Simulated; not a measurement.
# LaNbO4 (I4_1/a): the equilibrium volume

Aim: the volume at which the pressure of LaNbO4 (I4_1/a) vanishes. The start comes from a prototype table, not from a measured structure.

Computed with an electronic-structure code (DFT PBEsol, scalar-relativistic, plane waves, PAW, unless a step's input says otherwise).

### 1 The starting structure

Symmetry: I4_1/a, No. 88, tetragonal system. Conventional cell: a = 5.410 Å, b = 5.410 Å, c = 11.739 Å, α = 90.00°, β = 90.00°, γ = 90.00°. Around Nb (site symmetry -4) lie 4 O at 1.84 Å. La (site symmetry -4) has 8 O at 2.52 to 2.56 Å as nearest neighbours. O (site symmetry 1) has 1 Nb at 1.84 Å and 2 La at 2.52 to 2.56 Å as nearest neighbours.

As a file:

```
CELL_PARAMETERS angstrom
-2.70510 2.70510 5.86939
2.70510 -2.70510 5.86939
2.70510 2.70510 -5.86939
ATOMIC_POSITIONS crystal
Nb 0.25000 0.75000 0.50000
Nb 0.50000 0.50000 0.00000
La 0.75000 0.25000 0.50000
La 0.00000 0.00000 0.00000
O 0.09420 0.98630 0.40930
O 0.57700 0.68490 0.59070
O 0.73630 0.82700 0.39210
O 0.43490 0.34420 0.60790
O 0.65580 0.26370 0.09070
O 0.17300 0.56510 0.90930
O 0.01370 0.42300 0.10790
O 0.31510 0.90580 0.89210
```

### 2 At the starting volume (PBEsol, 6×6×6 mesh)

Contents of input.yaml:

```yaml
crystal:
  lattice:
    - [-2.70509973, 2.70509973, 5.86939052]
    - [2.70509973, -2.70509973, 5.86939052]
    - [2.70509973, 2.70509973, -5.86939052]
  atoms:
    - { symbol: Nb, position: [0.25, 0.75, 0.5] }
    - { symbol: Nb, position: [0.5, 0.5, 0.0] }
    - { symbol: La, position: [0.75, 0.25, 0.5] }
    - { symbol: La, position: [0.0, 0.0, 0.0] }
    - { symbol: O, position: [0.0942, 0.9863, 0.4093] }
    - { symbol: O, position: [0.577, 0.6849, 0.5907] }
    - { symbol: O, position: [0.7363, 0.827, 0.3921] }
    - { symbol: O, position: [0.4349, 0.3442, 0.6079] }
    - { symbol: O, position: [0.6558, 0.2637, 0.0907] }
    - { symbol: O, position: [0.173, 0.5651, 0.9093] }
    - { symbol: O, position: [0.0137, 0.423, 0.1079] }
    - { symbol: O, position: [0.3151, 0.9058, 0.8921] }
basis:
  ecutwfc: 420
kpoints:
  mp_grid: { grid: [6, 6, 6] }
hamiltonian:
  xc: pbesol
scf:
  occupations: { method: gaussian, width: 0.1 }
output:
  forces: true
  stress: true
  eigenvalues: true
```

Launch:

```console
dft run input.yaml --threads 8 --pin off --max-ram 14336MiB --backend cpu --events-out ev --progress --plain --runs-dir out
```

What it wrote:

```text
Warning: RAYON_NUM_THREADS=8 ignored (pool sized by the plan → 8); use --threads N
Engine: dft, aarch64-unknown-linux-gnu
Pseudopotentials: kind: paw
Pseudopotential: Nb, paw, valence charge 13, recommended cutoff 420 eV (normal), Nb.paw
Pseudopotential: La, paw, valence charge 11, recommended cutoff 420 eV (normal), La.paw
Pseudopotential: O, paw, valence charge 6, recommended cutoff 420 eV (normal), O.paw
Functional definition: PBEsol
  exchange = pbesol_x
  correlation = pbesol_c
Crystal: 12 atoms, lattice volume = 171.799 Å³
Basis set: ecut = 420 eV, 3379 PW (Γ), exchange–correlation on 96×96×96 points (8 copies of the dense FFT grid, shifted against one another)
Bands: 60, of which v1, the nominal top of the filled ones, is band 48 counted from 1 (47 counted from 0)
Symmetry: 8 space group operations
Space group: I41/a (ITA 88), of the structure as read, at distance tolerance 5.6e-5 Å
k-points: 36 of 216
Non-local potential: Nb, projectors of the file, l = 0: 3, l = 1: 2, l = 2: 2, l = 3: 1
Non-local potential: La, projectors of the file, l = 0: 3, l = 1: 2, l = 2: 2, l = 3: 3
Non-local potential: O, projectors of the file, l = 0: 2, l = 1: 2, l = 2: 1
PAW form: soft (Blöchl's): semilocal exchange-correlation on the pseudo side does not see the compensation charge
PAW frozen core: Nb, regenerated for the run's functional, and the local potential with it (the file was generated under x = pbe(κ = 0.804, μ = 0.2195149727645171), c = pbe(β = 0.06672455060314922))
PAW frozen core: La, regenerated for the run's functional, and the local potential with it (the file was generated under x = pbe(κ = 0.804, μ = 0.2195149727645171), c = pbe(β = 0.06672455060314922))
PAW frozen core: O, regenerated for the run's functional, and the local potential with it (the file was generated under x = pbe(κ = 0.804, μ = 0.2195149727645171), c = pbe(β = 0.06672455060314922))
PAW one-centre angular grid: Nb, 590 points (default); XC on 64 Gauss nodes
PAW one-centre angular grid: La, 590 points (default); XC on 64 Gauss nodes
PAW one-centre angular grid: O, 110 points (default); XC on 64 Gauss nodes
Initial density: superposition of atomic densities (neutral atoms: chi_scale 0, normalization atom), corrected by the library's trained network
Initial wavefunctions: pseudopotential atomic-orbital guess
Functional: x = pbesol(κ = 0.804, μ = 0.12345679012345678), c = pbesol(β = 0.046)
SCF iter   1: F=—  HF=-25817.991298 eV  |F-HF|=—  |Δ(HF+E_count)|=         —  Δρ=1.64e-2  dr2=4.07e-1  ethr=1.77e-3  ⟨swp⟩=5.5  Hψ=8303  notcnv=0
preconditioner: auto → Resta (q_TF=auto, 2.476 Å⁻¹)  ε∞=5.7  [insulator: Δε(μ)=4.164 eV  Ē_g=11.376 eV  σ=0.100 eV  W_gap=1.00  n_scr=36 (ndim 8)  ℏωp=24.7 eV  f_vac=0.028  D(μ)=0.00/eV (n_scr^D=0)  ε∞_Penn≈5.7]
SCF iter   2: F=—  HF=-25817.909479 eV  |F-HF|=—  |Δ(HF+E_count)|=   8.18e-2  Δρ=5.19e-3  dr2=3.87e-2  ethr=4.24e-4  ⟨swp⟩=2.8  Hψ=4142  notcnv=0  defer=248
SCF iter   3: F=—  HF=-25817.902418 eV  |F-HF|=—  |Δ(HF+E_count)|=   7.06e-3  Δρ=1.42e-3  dr2=2.79e-3  ethr=4.03e-5  ⟨swp⟩=2.0  Hψ=2803  notcnv=0  defer=176
automatic band count: iteration 3 solves 58 bands in place of 60: the levels show a gap, and the empty bands left out lie too high to hold charge; the band table lists the bands solved (type scf.n_extra_bands for more)
SCF iter   4: F=—  HF=-25817.902769 eV  |F-HF|=—  |Δ(HF+E_count)|=   3.50e-4  Δρ=2.97e-4  dr2=1.71e-4  ethr=2.90e-6  ⟨swp⟩=2.0  Hψ=3228  notcnv=0  defer=176
SCF iter   5: F=—  HF=-25817.902841 eV  |F-HF|=—  |Δ(HF+E_count)|=   7.28e-5  Δρ=6.75e-5  dr2=1.01e-5  ethr=1.78e-7  ⟨swp⟩=2.0  Hψ=2774  notcnv=0  defer=176
SCF iter   6: F=—  HF=-25817.902668 eV  |F-HF|=—  |Δ(HF+E_count)|=   1.74e-4  Δρ=1.92e-5  dr2=8.17e-7  ethr=1.05e-8  ⟨swp⟩=2.2  Hψ=3860  notcnv=0  defer=176
SCF iter   7: F=-25817.902669 eV  HF=-25817.902669 eV  |F-HF|=4.80e-8  |Δ(HF+E_count)|=   1.13e-6  Δρ=4.36e-6  dr2=3.75e-8  ethr=1.04e-10  ⟨swp⟩=13.4  Hψ=11386  notcnv=0
SCF 1 converged in 7 iterations: F = -25817.902669 eV  dr2 = 3.75e-8
SCF converged after 7 iterations
Free energy (F): -25817.902669 eV
Harris-Foulkes:  -25817.902669 eV  (|F-HF|=4.80e-8)
Internal energy: -25817.902669 eV  (E = F + TS)
E sigma→0 (E₀):  -25817.902669 eV
Fermi energy:    10.483113 eV
--- Per-component energies (eV) ---
  E_band       = -404.617299
  E_kinetic    = 2572.176730
  E_local      = -5579.475176  (includes V_loc(G=0)·N_el)
  E_nonlocal   = 817.882064
  E_hartree    = 1942.830744
  E_xc         = -1209.308423
  E_vxc        = -1468.059697  (∫ρ·V_xc dr)
  E_paw        = -17910.571307  (= ΣΔE_a)
  E_vpaw       = -632.825223  (= ΣTr[D̂ρ^β])
  E_aug_tail   = 0.019575  (compensation charges beyond the density's cutoff)
  E_ewald      = -6452.455616
  E_core_change = 0.998740  (= ΣΔE_core)
  E_smearing   = -0.000000  (= −TS)
  E_closure    = 0.000000  (closes the sum)
  Σ components = -25817.902669   (vs F -25817.902669, Δ=0.00e0)
--- Forces (eV/Å), atoms counted from 1 ---
  atom   1  Nb    -0.00000000     0.00000000     0.00000000
  atom   2  Nb     0.00000000     0.00000000     0.00000000
  atom   3  La     0.00000000    -0.00000000     0.00000000
  atom   4  La     0.00000000     0.00000000     0.00000000
  atom   5  O      0.54792407    -0.94002304     0.50636922
  atom   6  O     -0.54792407     0.94002304     0.50636922
  atom   7  O      0.94002304     0.54792407     0.50636922
  atom   8  O     -0.94002304    -0.54792407     0.50636922
  atom   9  O     -0.54792407     0.94002304    -0.50636922
  atom  10  O      0.54792407    -0.94002304    -0.50636922
  atom  11  O     -0.94002304    -0.54792407    -0.50636922
  atom  12  O      0.94002304     0.54792407    -0.50636922
  max |Σ_I F_I| component: 3.33e-16 eV/Å
--- Stress (GPa, compression-positive) ---
        0.596730      -0.000000      -0.000000
        0.000000       0.596730       0.000000
       -0.000000       0.000000      -1.179180
  P = ⅓ Tr σ = 0.0048 GPa (0.048 kbar)
--- Band table (eV; the first three rows and the last of 36) ---
  k-point 0: bands = ["-45.2530", "-45.2500", "-21.7263", "-21.7263", "-21.7171", "-21.7171", "-21.6964", "-21.6456", "-21.5114", "-21.4118", "-8.2982", "-8.1132", "-7.7968", "-7.7968", "-7.6226", "-7.6226", "-7.5127", "-7.4088", "-4.9195", "-4.8075", "-4.8075", "-4.5461", "-4.5461", "-4.3699", "4.4209", "4.5498", "4.5498", "4.6493", "4.7984", "5.3373", "5.4786", "5.8228", "5.8759", "5.9139", "5.9139", "6.1026", "6.7396", "6.7589", "6.7589", "6.9263", "7.1308", "7.1308", "7.3821", "7.3821", "7.6418", "7.8492", "8.2806", "8.2806", "12.8685", "12.9870", "13.0476", "13.1370", "13.1868", "13.1868", "13.2390", "13.2390", "13.2661", "13.3848"]
  k-point 1: bands = ["-45.2528", "-45.2502", "-21.7356", "-21.7278", "-21.7268", "-21.7208", "-21.6903", "-21.6481", "-21.4852", "-21.4160", "-8.3117", "-8.2778", "-7.8476", "-7.7506", "-7.6820", "-7.5221", "-7.4805", "-7.2723", "-4.9957", "-4.7904", "-4.6829", "-4.6642", "-4.5833", "-4.2971", "4.3873", "4.4464", "4.6524", "4.8956", "5.1783", "5.2618", "5.4672", "5.6279", "5.6964", "5.7686", "6.0070", "6.1827", "6.4408", "6.5843", "6.8084", "7.0540", "7.1343", "7.2489", "7.2564", "7.4798", "7.8547", "7.8763", "8.0458", "8.1842", "12.8390", "12.8742", "12.9928", "13.0992", "13.2226", "13.2325", "13.2688", "13.3099", "13.3404", "13.3694"]
  k-point 2: bands = ["-45.2522", "-45.2507", "-21.7449", "-21.7289", "-21.7259", "-21.7247", "-21.6793", "-21.6567", "-21.4571", "-21.4329", "-8.3244", "-8.2039", "-7.9884", "-7.7447", "-7.6378", "-7.6157", "-7.3578", "-7.2917", "-5.0267", "-4.8367", "-4.7464", "-4.6555", "-4.4880", "-4.2539", "4.5396", "4.7072", "4.8987", "4.9663", "5.0722", "5.1250", "5.3032", "5.6352", "5.6694", "5.7844", "6.0596", "6.2349", "6.4320", "6.7344", "6.8778", "6.9324", "6.9737", "7.2897", "7.3303", "7.5707", "7.5760", "7.6998", "8.0284", "8.0732", "12.7199", "12.7241", "12.9944", "13.0646", "13.1703", "13.2085", "13.2756", "13.2893", "13.2999", "13.3732"]
  k-point 35: bands = ["-45.2515", "-45.2515", "-21.7375", "-21.7375", "-21.7059", "-21.7059", "-21.6851", "-21.6851", "-21.4469", "-21.4469", "-8.3111", "-8.3111", "-8.0237", "-8.0237", "-7.3316", "-7.3316", "-7.2770", "-7.2770", "-5.2008", "-5.2008", "-4.6626", "-4.6626", "-4.2879", "-4.2879", "4.3849", "4.3849", "5.0711", "5.0711", "5.0776", "5.0776", "5.2589", "5.2589", "5.4265", "5.4265", "6.4374", "6.4374", "6.5184", "6.5184", "6.8149", "6.8149", "7.1411", "7.1411", "7.6726", "7.6726", "7.8156", "7.8156", "8.2929", "8.2929", "12.7538", "12.7538", "12.9582", "12.9582", "13.0960", "13.0960", "13.2893", "13.2893", "13.3072", "13.3072"]
```

It took 2.9 s on 8 threads of Arm Neoverse V2, shared host; peak memory 0.98 GiB.

This gives: volume 14.317 Å³/atom, pressure 0.00 GPa, gap on the mesh 4.37 eV.

### 3 Full relaxation (PBEsol, 6×6×6 mesh)

input.yaml, as its differences from that of step 2:

```diff
@@ -30 +30,6 @@
   eigenvalues: true
+relax:
+  adjacent_minimum: "off"
+  f_tol: 0.05
+  max_steps: 80
+  cell: { stress_tol: 0.5 }
```

Launch:

```console
dft run input.yaml --threads 8 --pin off --max-ram 14336MiB --backend cpu --events-out ev --progress --plain --runs-dir out
```

What it wrote:

```text
Warning: RAYON_NUM_THREADS=8 ignored (pool sized by the plan → 8); use --threads N
[... 8 set-up lines as earlier in the session ...]
Crystal: 12 atoms, lattice volume = 171.799 Å³
Basis set: ecut = 420 eV, 3379 PW (Γ), exchange–correlation on 96×96×96 points (8 copies of the dense FFT grid, shifted against one another)
Bands: 60, of which v1, the nominal top of the filled ones, is band 48 counted from 1 (47 counted from 0)
[... 2 set-up lines as earlier in the session ...]
k-points: 36 of 216
[... 13 set-up lines as earlier in the session ...]
SCF iter   1: F=—  HF=-25817.991298 eV  |F-HF|=—  |Δ(HF+E_count)|=         —  Δρ=1.64e-2  dr2=4.07e-1  ethr=1.77e-3  ⟨swp⟩=5.5  Hψ=8303  notcnv=0
preconditioner: auto → Resta (q_TF=auto, 2.476 Å⁻¹)  ε∞=5.7  [insulator: Δε(μ)=4.164 eV  Ē_g=11.376 eV  σ=0.100 eV  W_gap=1.00  n_scr=36 (ndim 8)  ℏωp=24.7 eV  f_vac=0.028  D(μ)=0.00/eV (n_scr^D=0)  ε∞_Penn≈5.7]
SCF iter   2: F=—  HF=-25817.909478 eV  |F-HF|=—  |Δ(HF+E_count)|=   8.18e-2  Δρ=5.19e-3  dr2=3.87e-2  ethr=4.24e-4  ⟨swp⟩=2.8  Hψ=4142  notcnv=0  defer=248
SCF iter   3: F=—  HF=-25817.902422 eV  |F-HF|=—  |Δ(HF+E_count)|=   7.06e-3  Δρ=1.42e-3  dr2=2.79e-3  ethr=4.03e-5  ⟨swp⟩=2.0  Hψ=2803  notcnv=0  defer=248
SCF iter   4: F=—  HF=-25817.902765 eV  |F-HF|=—  |Δ(HF+E_count)|=   3.42e-4  Δρ=2.95e-4  dr2=1.68e-4  ethr=2.91e-6  ⟨swp⟩=2.0  Hψ=3231  notcnv=0  defer=248
SCF iter   5: F=—  HF=-25817.902838 eV  |F-HF|=—  |Δ(HF+E_count)|=   7.36e-5  Δρ=6.61e-5  dr2=9.90e-6  ethr=1.75e-7  ⟨swp⟩=2.0  Hψ=2792  notcnv=0  defer=248
SCF iter   6: F=—  HF=-25817.902668 eV  |F-HF|=—  |Δ(HF+E_count)|=   1.70e-4  Δρ=1.91e-5  dr2=8.09e-7  ethr=1.03e-8  ⟨swp⟩=2.2  Hψ=3867  notcnv=0  defer=247
SCF iter   7: F=-25817.902669 eV  HF=-25817.902669 eV  |F-HF|=4.82e-8  |Δ(HF+E_count)|=   1.11e-6  Δρ=4.31e-6  dr2=3.72e-8  ethr=1.04e-10  ⟨swp⟩=13.3  Hψ=12100  notcnv=0
SCF 1 converged in 7 iterations: F = -25817.902669 eV  dr2 = 3.72e-8
relax step   1: F+E_penalty+E_count = -25817.90266903 eV  Δ(F+E_penalty+E_count) = +0.000e0 eV  max|allowed force component| = 9.400e-1 eV/Å  Δτ_max = 0.0000 Å  P = +0.005 GPa  Ω = 171.799 Å³  (7 SCF iters, dr2 threshold 1.00e-7 eV, accepted)
[... 14 lines left out ...]
relax step   2: F+E_penalty+E_count = -25817.76066891 eV  Δ(F+E_penalty+E_count) = +1.420e-1 eV  max|allowed force component| = 6.243e-1 eV/Å  Δτ_max = 0.0856 Å  P = +10.142 GPa  Ω = 156.317 Å³  energy of the carried Pulay correction = +5.919e-2 eV  (7 SCF iters, dr2 threshold 1.20e-6 eV, rejected (line search))
[... 13 lines left out ...]
relax step   3: F+E_penalty+E_count = -25818.13815313 eV  Δ(F+E_penalty+E_count) = -2.355e-1 eV  max|allowed force component| = 4.347e-2 eV/Å  Δτ_max = 0.0492 Å  P = -1.245 GPa  Ω = 168.085 Å³  energy of the carried Pulay correction = +1.370e-2 eV  (8 SCF iters, accepted)
[... 11 lines left out ...]
relax step   4: F+E_penalty+E_count = -25818.15889048 eV  Δ(F+E_penalty+E_count) = -2.074e-2 eV  max|allowed force component| = 2.544e-2 eV/Å  Δτ_max = 0.0358 Å  P = +0.268 GPa  Ω = 165.524 Å³  energy of the carried Pulay correction = +2.333e-2 eV  (6 SCF iters, dr2 threshold 1.20e-6 eV, accepted)
[... 9 lines left out ...]
relax step   5: F+E_penalty+E_count = -25818.15912306 eV  Δ(F+E_penalty+E_count) = -2.326e-4 eV  max|allowed force component| = 2.636e-2 eV/Å  Δτ_max = 0.0093 Å  P = +0.046 GPa  Ω = 165.958 Å³  energy of the carried Pulay correction = +2.169e-2 eV  (5 SCF iters, dr2 threshold 6.27e-7 eV, accepted)
[... 9 lines left out ...]
relax step   6: F+E_penalty+E_count = -25818.14129394 eV  Δ(F+E_penalty+E_count) = +1.783e-2 eV  max|allowed force component| = 2.650e-2 eV/Å  Δτ_max = 0.0000 Å  P = -0.156 GPa  Ω = 165.958 Å³  stress off target by 1.64e-1 GPa  SCF on the basis re-selected at this cell (its energy is not comparable with the rows above)  (5 SCF iters)
basis re-selected at this cell: Δ(F+E_penalty+E_count) = +1.783e-2 eV, ΔP = -0.202 GPa vs the last step (what re-selecting the basis moved, of the pressure what is left beyond the Pulay correction that the steps carried, after the strain that the cell walked since its last selection, with what the two solves' SCF thresholds leave and, on support functions, any second-order correction that the steps lacked; it is no measure of the basis error at this ecutwfc). This SCF's stress stands 1.64e-1 GPa from its target on what of the cell is left free (relax.cell.stress_tol is 5.00e-1 GPa) and its largest allowed force component is 2.65e-2 eV/Å (relax.f_tol is 5.00e-2 eV/Å): within both
SCF converged after 5 iterations
Free energy (F): -25818.141294 eV
Harris-Foulkes:  -25818.141294 eV  (|F-HF|=3.42e-9)
Internal energy: -25818.141294 eV  (E = F + TS)
E sigma→0 (E₀):  -25818.141294 eV
Fermi energy:    10.841718 eV
--- Per-component energies (eV) ---
  E_band       = -359.447130
  E_kinetic    = 2572.539623
  E_local      = -5351.042683  (includes V_loc(G=0)·N_el)
  E_nonlocal   = 817.462604
  E_hartree    = 1851.440124
  E_xc         = -1210.178252
  E_vxc        = -1469.272567  (∫ρ·V_xc dr)
  E_paw        = -17910.156706  (= ΣΔE_a)
  E_vpaw       = -632.035153  (= ΣTr[D̂ρ^β])
  E_aug_tail   = 0.019594  (compensation charges beyond the density's cutoff)
  E_ewald      = -6589.224338
  E_core_change = 0.998740  (= ΣΔE_core)
  E_smearing   = -0.000000  (= −TS)
  E_closure    = -0.000000  (closes the sum)
  Σ components = -25818.141294   (vs F -25818.141294, Δ=0.00e0)
--- Forces (eV/Å), atoms counted from 1 ---
  atom   1  Nb    -0.00000000     0.00000000     0.00000000
  atom   2  Nb     0.00000000     0.00000000     0.00000000
  atom   3  La    -0.00000000     0.00000000     0.00000000
  atom   4  La    -0.00000000     0.00000000     0.00000000
  atom   5  O      0.01053436     0.00738787    -0.02649904
  atom   6  O     -0.01053436    -0.00738787    -0.02649904
  atom   7  O     -0.00738787     0.01053436    -0.02649904
  atom   8  O      0.00738787    -0.01053436    -0.02649904
  atom   9  O     -0.01053436    -0.00738787     0.02649904
  atom  10  O      0.01053436     0.00738787     0.02649904
  atom  11  O      0.00738787    -0.01053436     0.02649904
  atom  12  O     -0.00738787     0.01053436     0.02649904
  max |Σ_I F_I| component: 2.08e-17 eV/Å
--- Stress (GPa, compression-positive) ---
       -0.151954      -0.000000      -0.000000
        0.000000      -0.151954       0.000000
       -0.000000       0.000000      -0.164129
  P = ⅓ Tr σ = -0.1560 GPa (-1.560 kbar)
--- Band table (eV; the first three rows and the last of 36) ---
  k-point 0: bands = ["-45.0488", "-45.0450", "-21.4336", "-21.4336", "-21.4216", "-21.4216", "-21.4117", "-21.3525", "-20.6673", "-20.5361", "-7.9824", "-7.7174", "-7.4711", "-7.4711", "-7.3248", "-7.3248", "-7.1376", "-6.9309", "-4.1716", "-3.9727", "-3.9727", "-3.6708", "-3.6708", "-3.5355", "4.7814", "4.9407", "4.9407", "5.0429", "5.2759", "5.8126", "5.8830", "6.1007", "6.3761", "6.4846", "6.4846", "6.7037", "7.0706", "7.0706", "7.1615", "7.4844", "7.5950", "7.5950", "7.9143", "7.9143", "8.2221", "8.3016", "8.7151", "8.7151", "13.2315", "13.2803", "13.4438", "13.4971", "14.0329", "14.0329", "14.0746", "14.0746", "14.1759", "14.2193", "14.3243", "14.3243"]
[... 3 lines left out ...]
--- Relaxed structure (5 steps of the walk, 4 accepted, 1 SCFs on fresh bases) ---
  F+E_penalty+E_count = -25818.14129394 eV   max|allowed force component| = 2.650e-2 eV/Å   (the final SCF, on the basis selected at the relaxed cell)
  cell:  # Å, volume = 165.9582 Å³
    - [-2.6862594706251097, 2.6862594706251097, 5.74966817172714]
    - [2.6862594706251097, -2.6862594706251097, 5.74966817172714]
    - [2.6862594706251097, 2.6862594706251097, -5.74966817172714]
  atoms:
    - { symbol: Nb, position: [0.25000000000000006, 0.7499999999999999, 0.49999999999999994] }
    - { symbol: Nb, position: [0.5, 0.5, -1.0687982262652708e-19] }
    - { symbol: La, position: [0.7499999999999999, 0.25000000000000006, 0.49999999999999994] }
    - { symbol: La, position: [-1.2337544922092355e-19, 9.038419603213164e-20, -1.0687982262652657e-19] }
    - { symbol: O, position: [0.09412764508245339, 1.0004461780164842, 0.41980751471918076] }
    - { symbol: O, position: [0.5806386632973034, 0.6743201303632729, 0.5801924852808195] }
    - { symbol: O, position: [0.750446178016484, 0.8306386632973033, 0.40631853293403064] }
    - { symbol: O, position: [0.424320130363273, 0.3441276450824535, 0.5936814670659695] }
    - { symbol: O, position: [0.6558723549175466, 0.24955382198351592, 0.08019248528081946] }
    - { symbol: O, position: [0.16936133670269654, 0.5756798696367273, 0.9198075147191808] }
    - { symbol: O, position: [-0.00044617801648400013, 0.4193613367026966, 0.0936814670659695] }
    - { symbol: O, position: [0.3256798696367272, 0.9058723549175468, 0.9063185329340308] }
```

It took 20 s on 8 threads of Arm Neoverse V2, shared host; peak memory 1 GiB.

Step by step:

```
step  energy from step 1 (meV/atom)  largest force component (eV/Å)  pressure (GPa)  volume (Å³/atom)
   1                            0.0                           0.940            0.00            14.317
   2                           11.8                           0.624           10.14            13.026
   3                          -19.6                           0.043           -1.24            14.007
   4                          -21.4                           0.025            0.27            13.794
   5                          -21.4                           0.026            0.05            13.830
   6                          -19.9                           0.026           -0.16            13.830
```

Step 1 is the start. Step 2 was tried and not accepted. Step 6 repeats the geometry before it on a plane-wave basis chosen anew for the final cell, which shifts the energy by +1.5 meV/atom. The run keeps the 8 symmetry operations that it found, so it can't reach a distortion that breaks them.

Result: volume 13.830 Å³/atom, pressure -0.16 GPa, mesh gap 4.16 eV.

(Part 1 of 2 ends here.)
